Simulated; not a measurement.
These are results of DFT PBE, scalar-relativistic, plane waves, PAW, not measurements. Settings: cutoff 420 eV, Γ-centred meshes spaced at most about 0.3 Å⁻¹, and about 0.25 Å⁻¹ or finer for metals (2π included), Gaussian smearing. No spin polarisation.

All energies are static (0 K, no zero-point motion).

Two forms of Hf₅Cl₂ were relaxed alike.

A.

```
CELL_PARAMETERS angstrom
3.29388 0.00000 0.00000
-1.64694 2.85258 0.00000
0.00000 0.00000 35.26312
ATOMIC_POSITIONS crystal
Hf 0.33333 0.66667 0.11015
Hf 0.33333 0.66667 0.25000
Hf 0.00000 0.00000 0.17845
Hf 0.33333 0.66667 0.38985
Hf 0.00000 0.00000 0.32155
Hf 0.66667 0.33333 0.88985
Hf 0.00000 0.00000 0.82155
Hf 0.66667 0.33333 0.61015
Hf 0.66667 0.33333 0.75000
Hf 0.00000 0.00000 0.67845
Cl 0.66667 0.33333 0.05921
Cl 0.66667 0.33333 0.44079
Cl 0.33333 0.66667 0.94079
Cl 0.33333 0.66667 0.55921
```

B.

```
CELL_PARAMETERS angstrom
3.25311 0.00000 0.00000
-1.62656 2.81728 0.00000
0.00000 0.00000 17.96407
ATOMIC_POSITIONS crystal
Hf 0.66667 0.33333 0.28166
Hf 0.33333 0.66667 0.71834
Hf 0.00000 0.00000 0.00000
Hf 0.66667 0.33333 0.85633
Hf 0.33333 0.66667 0.14367
Cl 0.33333 0.66667 0.38333
Cl 0.66667 0.33333 0.61667
```

Question: Which is lower in energy, and by how much?

Answer: A is lower, by 62 meV/atom. A has space group P6_3/mmc (No. 194), 23.7 Å³/atom and no gap on its mesh; B has space group P-3m1 (No. 164), 23.5 Å³/atom and no gap. In A, around Hf on a site of symmetry 3m lie 3 Cl at 2.62 Å, 3 Hf at 3.07 Å and 6 Hf at 3.29 Å; Hf on a site of symmetry -6m2 has 12 Hf at 3.16–3.29 Å; Cl has 3 Hf at 2.62 Å and 6 Cl at 3.29 Å; 1 more site not described. In B, Hf on a site of symmetry 3m is surrounded by 3 Cl at 2.62 Å and 9 Hf at 3.11–3.25 Å; around Hf on a site of symmetry -3m lie 12 Hf at 3.19–3.25 Å; Cl is surrounded by 3 Hf at 2.62 Å and 6 Cl at 3.25 Å; 1 more site not described. Both come from invented guesses.

Spin–orbit coupling, which can matter for Hf, is left out. Cells relaxed within their symmetry can be saddle points.
